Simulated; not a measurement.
# Gd2SO2 (P-3m1): the equilibrium volume, part 2 of 2

At what volume is Gd2SO2 (P-3m1) free of pressure? The start comes from a prototype table, not from a measured structure.

DFT PBE, scalar-relativistic, plane waves, PAW. Earlier steps stand in the parts before.

## 3. Full relaxation

File input.yaml:

```yaml
crystal:
  lattice:
    - [3.88639148, 0.0, 0.0]
    - [-1.94319574, 3.36571375, 0.0]
    - [0.0, 0.0, 6.61946479]
  atoms:
    - { symbol: Gd, position: [0.3333333333, 0.6666666667, 0.28], spin: 7.48 }
    - { symbol: Gd, position: [0.6666666667, 0.3333333333, 0.72], spin: 7.48 }
    - { symbol: O, position: [0.3333333333, 0.6666666667, 0.63] }
    - { symbol: O, position: [0.6666666667, 0.3333333333, 0.37] }
    - { symbol: S, position: [0.0, 0.0, 0.0] }
basis:
  ecutwfc: 420
kpoints:
  mp_grid: { grid: [9, 9, 4] }
hamiltonian:
  xc: pbe
scf:
  occupations: { method: gaussian, width: 0.02 }
  lower_state_search: "off"
output:
  forces: true
  stress: true
  eigenvalues: true
  populations: true
  hubbard: { sites: [{ species: Gd, l: f }] }
magnetization:
  spin_polarized: true
relax:
  adjacent_minimum: "off"
  f_tol: 0.005
  max_steps: 80
  cell: { stress_tol: 0.05 }
```

Launch:

```
$ dft run input.yaml --threads 8 --pin off --max-ram 14336MiB --backend cpu --events-out ev --progress --plain --runs-dir out
```

Standard output:

```text
Warning: RAYON_NUM_THREADS=8 ignored (pool sized by the plan → 8); use --threads N
Gd: projections on atomic orbitals take those of the free atom [Kr 4d10] 4f7 5s2 5p6 5d1 6s2, of charge +0.00 (hamiltonian.pseudopotentials.projection_atoms); the dataset's partial waves leave at most 2.5e-4 of an orbital's norm unspanned inside its sphere
Engine: dft, aarch64-unknown-linux-gnu
Pseudopotentials: kind: paw
Pseudopotential: Gd, paw, valence charge 18, recommended cutoff 420 eV (normal), Gd.paw
Pseudopotential: O, paw, valence charge 6, recommended cutoff 420 eV (normal), O.paw
Pseudopotential: S, paw, valence charge 6, recommended cutoff 420 eV (normal), S.paw
Functional definition: PBE
  parameter kappa = 0.804
  parameter beta = 0.06672455060314922
  exchange = pbe_x(kappa = kappa, mu = beta*pi^2/3)
  correlation = pbe_c(beta = beta)
Crystal: 5 atoms, lattice volume = 86.586 Å³
Basis set: ecut = 420 eV, 1691 PW (Γ), exchange–correlation on 54×54×90 points (8 copies of the dense FFT grid, shifted against one another)
Bands: 42, of which v1, the nominal top of the filled ones, is band 27 counted from 1 (26 counted from 0)
Symmetry: 12 space group operations
Space group: P-3m1 (ITA 164), of the structure as read, at distance tolerance 4.4e-5 Å
Magnetic group: BNS 164.85 (UNI 1315), of the structure as read, at distance tolerance 4.4e-5 Å
k-points: 43 of 324
Non-local potential: Gd, projectors of the file, l = 0: 3, l = 1: 2, l = 2: 2, l = 3: 3
Non-local potential: O, projectors of the file, l = 0: 2, l = 1: 2, l = 2: 1
Non-local potential: S, projectors of the file, l = 0: 2, l = 1: 2, l = 2: 2
PAW form: soft (Blöchl's): semilocal exchange-correlation on the pseudo side does not see the compensation charge
PAW one-centre angular grid: Gd, 590 points (default); XC on 64 Gauss nodes
PAW one-centre angular grid: O, 110 points (default); XC on 64 Gauss nodes
PAW one-centre angular grid: S, 110 points (default); XC on 64 Gauss nodes
Initial density: superposition of atomic densities (chi_scale 0.1, normalization cell, long waves kept (reshape's long-wave potential 0.26 eV rms))
Starting moments: Σ|m| = 14.96 μB on 2 of 5 sites
Initial wavefunctions: pseudopotential atomic-orbital guess
Functional: x = pbe(κ = 0.804, μ = 0.2195149727645171), c = pbe(β = 0.06672455060314922)
SCF iter   1: F=—  HF=-20706.889428 eV  |F-HF|=—  |Δ(HF+E_count)|=         —  Δρ=2.09e-1 (↑2.09e-1 ↓2.00e-1)  dr2=1.10e1  dr2_m=3.15e1  M=14.000 μB ∫|m|=14.042 μB  β_m=1.00  ethr=3.10e-3  ⟨swp⟩=5.7  Hψ=13020  notcnv=0
preconditioner: auto → Resta (q_TF=auto, 2.522 Å⁻¹)  ε∞=7.1  [insulator: Δε(μ)=0.321 eV  Ē_g=11.407 eV  σ=0.020 eV  W_gap=1.00  n_scr=22 (ndim 8)  ℏωp=28.2 eV  f_vac=0.000  D(μ)=0.00/eV (n_scr^D=0)  ε∞_Penn≈7.1]
spin=Collinear: Resta preconditioning applied to the charge; magnetization (m = ρ↑ − ρ↓) channel mixes plain (no charge-response kernel on spin).
SCF iter   2: F=—  HF=-20701.913793 eV  |F-HF|=—  |Δ(HF+E_count)|=    4.98e0  Δρ=4.99e-2 (↑2.87e-2 ↓4.99e-2)  dr2=1.87e0  dr2_m=9.71e-1  M=14.000 μB ∫|m|=14.024 μB  β_m=1.00  ethr=3.10e-3  ⟨swp⟩=3.0  Hψ=8447  notcnv=0  defer=367
SCF iter   3: F=—  HF=-20705.515161 eV  |F-HF|=—  |Δ(HF+E_count)|=    3.60e0  Δρ=1.38e-2 (↑1.38e-2 ↓1.26e-2)  dr2=9.45e-1  dr2_m=5.64e-3  M=14.000 μB ∫|m|=14.000 μB  β_m=1.00  ethr=3.10e-3  ⟨swp⟩=2.2  Hψ=6717  notcnv=0  defer=372
SCF iter   4: F=—  HF=-20708.945894 eV  |F-HF|=—  |Δ(HF+E_count)|=    3.43e0  Δρ=5.24e-3 (↑5.24e-3 ↓4.49e-3)  dr2=1.42e-1  dr2_m=1.26e-3  M=14.000 μB ∫|m|=14.000 μB  β_m=1.00  ethr=1.75e-3  ⟨swp⟩=3.0  Hψ=6856  notcnv=0  defer=369
SCF iter   5: F=—  HF=-20710.607289 eV  |F-HF|=—  |Δ(HF+E_count)|=    1.66e0  Δρ=4.14e-3 (↑4.14e-3 ↓3.35e-3)  dr2=4.30e-2  dr2_m=1.68e-3  M=14.000 μB ∫|m|=14.001 μB  β_m=0.30  ethr=2.63e-4  ⟨swp⟩=3.1  Hψ=8327  notcnv=0  defer=367
Mixer restart at iter 5: flushing history
spin-set hold released at iteration 5 (site moments contracting): the magnetisation degrees of freedom join the quasi-Newton model from the next iteration; the mixer history was flushed
SCF iter   6: F=—  HF=-20711.367290 eV  |F-HF|=—  |Δ(HF+E_count)|=   7.60e-1  Δρ=3.06e-3 (↑3.06e-3 ↓2.44e-3)  dr2=2.47e-2  dr2_m=1.03e-3  M=14.000 μB ∫|m|=14.001 μB  β_m=0.65  ethr=7.97e-5  ⟨swp⟩=2.5  Hψ=7170  notcnv=0  defer=362
SCF iter   7: F=—  HF=-20712.121767 eV  |F-HF|=—  |Δ(HF+E_count)|=   7.54e-1  Δρ=1.97e-3 (↑1.97e-3 ↓1.16e-3)  dr2=8.83e-3  dr2_m=6.66e-4  M=14.000 μB ∫|m|=14.005 μB  β_m=0.61  ethr=4.57e-5  ⟨swp⟩=3.8  Hψ=7982  notcnv=0  defer=362
SCF iter   8: F=—  HF=-20712.120512 eV  |F-HF|=—  |Δ(HF+E_count)|=   1.26e-3  Δρ=8.18e-4 (↑6.86e-4 ↓8.18e-4)  dr2=2.77e-3  dr2_m=1.27e-4  M=14.000 μB ∫|m|=14.002 μB  β_m=0.64  ethr=1.63e-5  ⟨swp⟩=2.7  Hψ=6861  notcnv=0  defer=362
SCF iter   9: F=—  HF=-20712.120781 eV  |F-HF|=—  |Δ(HF+E_count)|=   2.69e-4  Δρ=3.92e-4 (↑3.65e-4 ↓3.92e-4)  dr2=1.09e-3  dr2_m=2.63e-5  M=14.000 μB ∫|m|=14.003 μB  β_m=0.82  ethr=5.13e-6  ⟨swp⟩=2.1  Hψ=5566  notcnv=0  defer=360
SCF iter  10: F=—  HF=-20712.121279 eV  |F-HF|=—  |Δ(HF+E_count)|=   4.98e-4  Δρ=3.64e-4 (↑3.64e-4 ↓2.75e-4)  dr2=4.38e-4  dr2_m=9.01e-6  M=14.000 μB ∫|m|=14.004 μB  β_m=0.74  ethr=2.02e-6  ⟨swp⟩=2.0  Hψ=5447  notcnv=0  defer=360
SCF iter  11: F=—  HF=-20712.121361 eV  |F-HF|=—  |Δ(HF+E_count)|=   8.18e-5  Δρ=8.95e-5 (↑8.95e-5 ↓8.40e-5)  dr2=5.01e-5  dr2_m=2.34e-7  M=14.000 μB ∫|m|=14.004 μB  β_m=0.78  ethr=8.11e-7  ⟨swp⟩=2.0  Hψ=5477  notcnv=0  defer=360
SCF iter  12: F=—  HF=-20712.121572 eV  |F-HF|=—  |Δ(HF+E_count)|=   2.11e-4  Δρ=2.15e-5 (↑2.15e-5 ↓2.04e-5)  dr2=2.00e-6  dr2_m=7.30e-8  M=14.000 μB ∫|m|=14.004 μB  β_m=0.89  ethr=9.29e-8  ⟨swp⟩=2.0  Hψ=5539  notcnv=0  defer=360
iter 13 did not close the SCF: its close was put off until two iterations running show no level that it waits for move by more than its bar (scf_convergence_deferred on its scf_iter line)
SCF iter  13: F=-20712.121574 eV  HF=-20712.121574 eV  |F-HF|=3.89e-8  |Δ(HF+E_count)|=   1.80e-6  Δρ=5.29e-6 (↑4.62e-6 ↓5.29e-6)  dr2=6.73e-8  dr2_m=5.37e-9  M=14.000 μB ∫|m|=14.004 μB  β_m=0.93  ethr=1.85e-10  ⟨swp⟩=12.1  Hψ=20959  notcnv=0
iter 14 did not close the SCF: its close was put off until two iterations running show no level that it waits for move by more than its bar (scf_convergence_deferred on its scf_iter line)
SCF iter  14: F=-20712.121574 eV  HF=-20712.121574 eV  |F-HF|=3.95e-9  |Δ(HF+E_count)|=   5.67e-8  Δρ=1.27e-6 (↑1.10e-6 ↓1.27e-6)  dr2=3.04e-9  dr2_m=1.69e-10  M=14.000 μB ∫|m|=14.004 μB  β_m=0.96  ethr=1.25e-10  ⟨swp⟩=2.5  Hψ=11405  notcnv=0
SCF iter  15: F=-20712.121574 eV  HF=-20712.121574 eV  |F-HF|=3.02e-10  |Δ(HF+E_count)|=   4.75e-9  Δρ=4.60e-7 (↑3.67e-7 ↓4.60e-7)  dr2=4.24e-10  dr2_m=2.20e-11  M=14.000 μB ∫|m|=14.004 μB  ethr=5.62e-12  ⟨swp⟩=1.2  Hψ=9692  notcnv=0
SCF 1 converged in 15 iterations: F = -20712.121574 eV  dr2 = 4.24e-10
relax step   1: F+E_penalty+E_count = -20712.12157383 eV  Δ(F+E_penalty+E_count) = +0.000e0 eV  max|allowed force component| = 1.401e-1 eV/Å  Δτ_max = 0.0000 Å  P = -0.053 GPa  Ω = 86.586 Å³  (15 SCF iters, dr2 threshold 1.00e-7 eV, accepted)
[... from here on, the SCF cycles and remarks between the steps are left out ...]
relax step   2: F+E_penalty+E_count = -20712.11493778 eV  Δ(F+E_penalty+E_count) = +6.636e-3 eV  max|allowed force component| = 3.570e-1 eV/Å  Δτ_max = 0.0301 Å  P = -0.325 GPa  Ω = 87.340 Å³  energy of the carried Pulay correction = -1.366e-3 eV  (8 SCF iters, dr2 threshold 5.00e-7 eV, rejected (line search))
relax step   3: F+E_penalty+E_count = -20712.12613735 eV  Δ(F+E_penalty+E_count) = -4.564e-3 eV  max|allowed force component| = 7.430e-2 eV/Å  Δτ_max = 0.0114 Å  P = -0.080 GPa  Ω = 86.779 Å³  energy of the carried Pulay correction = -3.505e-4 eV  (11 SCF iters, accepted)
relax step   4: F+E_penalty+E_count = -20712.12658878 eV  Δ(F+E_penalty+E_count) = -4.514e-4 eV  max|allowed force component| = 4.124e-2 eV/Å  Δτ_max = 0.0046 Å  P = -0.015 GPa  Ω = 86.750 Å³  energy of the carried Pulay correction = -2.987e-4 eV  (5 SCF iters, dr2 threshold 3.45e-7 eV, accepted)
relax step   5: F+E_penalty+E_count = -20712.12681807 eV  Δ(F+E_penalty+E_count) = -2.293e-4 eV  max|allowed force component| = 2.321e-2 eV/Å  Δτ_max = 0.0013 Å  P = -0.003 GPa  Ω = 86.721 Å³  energy of the carried Pulay correction = -2.459e-4 eV  (5 SCF iters, dr2 threshold 1.06e-7 eV, accepted)
relax step   6: F+E_penalty+E_count = -20712.12692992 eV  Δ(F+E_penalty+E_count) = -1.119e-4 eV  max|allowed force component| = 3.844e-4 eV/Å  Δτ_max = 0.0013 Å  P = +0.000 GPa  Ω = 86.696 Å³  energy of the carried Pulay correction = -1.996e-4 eV  (6 SCF iters, dr2 threshold 3.37e-8 eV, accepted)
relax step   7: F+E_penalty+E_count = -20712.12739196 eV  Δ(F+E_penalty+E_count) = -4.620e-4 eV  max|allowed force component| = 6.369e-5 eV/Å  Δτ_max = 0.0000 Å  P = +0.008 GPa  Ω = 86.696 Å³  stress off target by 5.73e-2 GPa  SCF on the basis re-selected at this cell (its energy is not comparable with the rows above)  (6 SCF iters)
relax step   8: F+E_penalty+E_count = -20712.12738245 eV  Δ(F+E_penalty+E_count) = +9.509e-6 eV  max|allowed force component| = 1.037e-4 eV/Å  Δτ_max = 0.0002 Å  P = -0.002 GPa  Ω = 86.705 Å³  energy of the carried Pulay correction = -1.821e-5 eV  (5 SCF iters, dr2 threshold 8.22e-9 eV, accepted)
relax step   9: F+E_penalty+E_count = -20712.12736849 eV  Δ(F+E_penalty+E_count) = +1.396e-5 eV  max|allowed force component| = 6.715e-5 eV/Å  Δτ_max = 0.0000 Å  P = -0.002 GPa  Ω = 86.705 Å³  stress off target by 2.51e-3 GPa  SCF on the basis re-selected at this cell (its energy is not comparable with the rows above)  (5 SCF iters)
basis re-selected at this cell: Δ(F+E_penalty+E_count) = +1.396e-5 eV, ΔP = +0.000 GPa vs the last step (what re-selecting the basis moved, of the pressure what is left beyond the Pulay correction that the steps carried, after the strain that the cell walked since its last selection, with what the two solves' SCF thresholds leave and, on support functions, any second-order correction that the steps lacked; it is no measure of the basis error at this ecutwfc). This SCF's stress stands 2.51e-3 GPa from its target on what of the cell is left free (relax.cell.stress_tol is 5.00e-2 GPa) and its largest allowed force component is 6.72e-5 eV/Å (relax.f_tol is 5.00e-3 eV/Å): within both
SCF converged after 5 iterations
Magnetization: 14.0000 μB (34.0000 up, 20.0000 down)
Absolute magnetization: 14.0045 μB (∫|ρ↑−ρ↓|, with the PAW one-centre terms)
Spin contamination: 0.0143 ħ² per cell (⟨S²⟩ above its minimum at these occupations)
Per-site moments (μB) at R_I (Å): [(6.79692500351427, 0.9537390479629201), (6.796925003514269, 0.9537390479629198), (0.006954232869592603, 0.9537390479629198), (0.006954232869590865, 0.9537390479629201), (0.006649356020892792, 1.204733468217919)]
Free energy (F): -20712.127368 eV
Harris-Foulkes:  -20712.127368 eV  (|F-HF|=0.00e0)
Internal energy: -20712.127368 eV  (E = F + TS)
E sigma→0 (E₀):  -20712.127368 eV
Fermi energy:    11.839542 eV
--- Per-component energies (eV) ---
  E_band       = 13.697632
  E_kinetic    = 1266.903223
  E_local      = -5108.646891  (includes V_loc(G=0)·N_el)
  E_nonlocal   = 701.210585
  E_hartree    = 2112.489224
  E_xc         = -715.825742
  E_vxc        = -787.588326  (∫ρ·V_xc dr)
  E_paw        = -13814.714591  (= ΣΔE_a)
  E_vpaw       = -283.164356  (= ΣTr[D̂ρ^β])
  E_aug_tail   = 0.004865  (compensation charges beyond the density's cutoff)
  E_ewald      = -5153.548041
  E_smearing   = -0.000000  (= −TS)
  E_closure    = 0.000000  (closes the sum)
  Σ components = -20712.127368   (vs F -20712.127368, Δ=0.00e0)
--- Forces (eV/Å), atoms counted from 1 ---
  atom   1  Gd     0.00000000     0.00000000    -0.00006715
  atom   2  Gd     0.00000000    -0.00000000     0.00006715
  atom   3  O     -0.00000000     0.00000000    -0.00006184
  atom   4  O      0.00000000    -0.00000000     0.00006184
  atom   5  S     -0.00000000     0.00000000     0.00000000
  max |Σ_I F_I| component: 9.25e-18 eV/Å
--- Stress (GPa, compression-positive) ---
       -0.002509       0.000000       0.000000
        0.000000      -0.002509      -0.000000
        0.000000      -0.000000      -0.000585
  P = ⅓ Tr σ = -0.0019 GPa (-0.019 kbar)
--- Band table (eV; the first three rows and the last of 86) ---
  k-point 0 ↑: bands = ["-32.4794", "-32.4439", "-10.5489", "-9.8344", "-9.8344", "-9.7604", "-9.7604", "-9.7544", "-5.8476", "-5.7192", "-0.2654", "7.2218", "7.2218", "7.2326", "7.3310", "7.4395", "7.4395", "7.9166", "7.9966", "7.9966", "8.0484", "8.0682", "8.0682", "8.1025", "8.1057", "8.2442", "8.2442", "8.2573", "8.4050", "8.4050", "8.6629", "10.5304", "10.7322", "10.7322", "14.0134", "14.8658", "14.8658", "15.4116", "16.5535", "16.5535", "16.6958", "17.6492"]
[... 3 lines left out ...]
--- Relaxed structure (7 steps of the walk, 6 accepted, 2 SCFs on fresh bases) ---
  F+E_penalty+E_count = -20712.12736849 eV   max|allowed force component| = 6.715e-5 eV/Å   (the final SCF, on the basis selected at the relaxed cell)
  cell:  # Å, volume = 86.7053 Å³
    - [3.868221070484949, 0.0, 0.0]
    - [-1.9341105352424746, 3.3499777144942016, -1.2503190273597364e-32]
    - [0.0, -2.4590453590937573e-32, 6.6910220803033456]
  atoms:
    - { symbol: Gd, position: [0.3333333333333333, 0.6666666666666666, 0.2812752133141267] }
    - { symbol: Gd, position: [0.6666666666666666, 0.3333333333333333, 0.7187247866858729] }
    - { symbol: O, position: [0.3333333333333333, 0.6666666666666666, 0.6292930443457083] }
    - { symbol: O, position: [0.6666666666666666, 0.3333333333333333, 0.37070695565429157] }
    - { symbol: S, position: [4.375711628471497e-35, -3.33795211819134e-36, 2.6206400834663357e-20] }
--- Löwdin populations: 5 sites ---
  site symbol       q [e]    m [muB]
     0     Gd     17.1371     6.9707
     1     Gd     17.1371     6.9707
     2      O      6.5986     0.0199
     3      O      6.5986     0.0199
     4      S      6.4294     0.0146
  spilling = 0.001838 (of n_electrons = 54.000000)
--- Occupation matrices: 2 shells (Löwdin-built; ε = 2.00e-2, provisional) ---
  Gd0 f_4F: site group C3v (3m)
  Gd0 f_4F up     Tr n = 6.9936  λ = 0.997 0.999 0.999 0.999 0.999 0.999 1.000  [7× z3 0.14 E(0.57)]
  Gd0 f_4F dn     Tr n = 0.1313  λ = 0.014 0.014 0.015 0.015 0.019 0.019 0.035  [7× z3 0.14 E(0.57)]
  Gd1 f_4F: site group C3v (3m)
  Gd1 f_4F up     Tr n = 6.9936  λ = 0.997 0.999 0.999 0.999 0.999 0.999 1.000  [7× z3 0.14 E(0.57)]
  Gd1 f_4F dn     Tr n = 0.1313  λ = 0.014 0.014 0.015 0.015 0.019 0.019 0.035  [7× z3 0.14 E(0.57)]
  Tr n, λ and their labels are of the run-group-symmetrised matrices; stabiliser: 12 of 24 elements of G0×{1,Θ} (closed), max defect 5.9e-15 at τ = 4.2e-3
```

It took 44 s on 8 threads of Arm Neoverse N1, shared host; peak memory 0.67 GiB.

Step by step:

```csv
step,energy from step 1 (meV/atom),largest force component (eV/Å),pressure (GPa),volume (Å³/atom)
1,0.0,0.140,-0.05,17.317
2,1.3,0.357,-0.32,17.468
3,-0.9,0.074,-0.08,17.356
4,-1.0,0.041,-0.01,17.350
5,-1.0,0.023,0.00,17.344
6,-1.1,0.000,0.00,17.339
7,-1.2,0.000,0.01,17.339
8,-1.2,0.000,0.00,17.341
9,-1.2,0.000,0.00,17.341
```

Step 1 is the start. Step 2 was tried and not accepted. Step 7 repeats a cell on a basis chosen anew, so the energy can jump there without a move. Step 9 repeats the geometry before it on a plane-wave basis chosen anew for the final cell, which leaves the energy as it was.

In short: volume 17.341 Å³/atom, pressure 0.00 GPa, gap on the mesh 2.01 eV, moments in the atoms' spheres Gd 6.80 μB.

## 4. What came out

What follows sums up all 2 parts.

| quantity | value |
| --- | --- |
| volume | 17.341 Å³/atom |
| pressure | 0.00 GPa |
| conventional cell | a = 3.868 Å, b = 3.868 Å, c = 6.691 Å, α = 90.00°, β = 90.00°, γ = 120.00° |
| gap on the mesh | 2.01 eV |
| spin moments in spheres | Gd 6.80 μB |

The volume stayed near 17.34 Å³/atom, where the pressure is zero within 0.01 GPa. No U or exact exchange acts on the open f shell of Gd, so the gap holds for this level alone and is likely too small. Spin–orbit coupling is left out, though the cell holds Gd; it splits the 4f levels.
